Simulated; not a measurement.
Level of theory: DFT PBE, scalar-relativistic, plane waves, PAW. Plane waves to 420 eV, a 6×6×4 mesh through Γ for the 8-atom cell and 0.02 eV Gaussian smearing; no spin polarisation.

Formation energies are uncorrected and count from the elements' standard states at the same level.

Question: Suggest a trial structure for a tetragonal semiconductor that holds In and 2 more elements, with a gap near 0.7 eV, a formation energy near −0.15 eV/atom and about 32 Å³ per atom, in a cell of 8 atoms.

Answer: Al₃InSb₄, space group P-4m2 (No. 115). Al on a site of symmetry -4m2 has 4 Sb at 2.71 Å; around Al on a site of symmetry 2mm lie 4 Sb at 2.70–2.71 Å; In has 4 Sb at 2.83 Å; around Sb on its first site lie 4 Al at 2.71 Å; 1 more site not described.

```cif
data_structure
_symmetry_space_group_name_H-M 'P-4m2'
_symmetry_Int_Tables_number 115
_cell_length_a 4.4725
_cell_length_b 4.4725
_cell_length_c 12.6406
_cell_angle_alpha 90.000
_cell_angle_beta 90.000
_cell_angle_gamma 90.000
_cell_volume 252.85
loop_
_atom_site_label
_atom_site_type_symbol
_atom_site_symmetry_multiplicity
_atom_site_Wyckoff_symbol
_atom_site_fract_x
_atom_site_fract_y
_atom_site_fract_z
_atom_site_occupancy
Al1 Al 1 a 0.00000 0.00000 0.00000 1
Al2 Al 2 f 0.50000 0.50000 0.24247 1
In1 In 1 d 0.00000 0.00000 0.50000 1
Sb1 Sb 2 g 0.50000 0.00000 0.12118 1
Sb2 Sb 2 g 0.00000 0.50000 0.36220 1
```

| Item | Value |
| --- | --- |
| Volume per atom | 31.61 Å³ |
| Density | 4.48 g/cm³ |
| Formation energy | −0.150 eV/atom |
| Gap on the 6×6×4 mesh of the 8-atom cell | 0.72 eV |

The cell was found from a structure generator's guess, not taken from experiment. Other answers may fit too; this one was computed.

These runs have no spin–orbit coupling, which can matter for Sb. Kohn–Sham gaps at this level usually fall short of measured ones. The missing spin–orbit coupling can work the other way here. A structure relaxed within its symmetry needn't be a true minimum.

Wall-clock times with 8 atoms in the input, where recorded: PBE single point, 8.4 s; PBE cell relaxation (2 runs), 72 s to 2.9 min each. They ran on one thread of Arm Neoverse V2. Launch command: `dft run input.yaml --threads 1 --pin off --max-ram 2560MiB --backend cpu --events-out ev --progress --plain --runs-dir out`. This isn't a like-for-like benchmark. The hosts were shared, so the times are rough. The program was a development build.
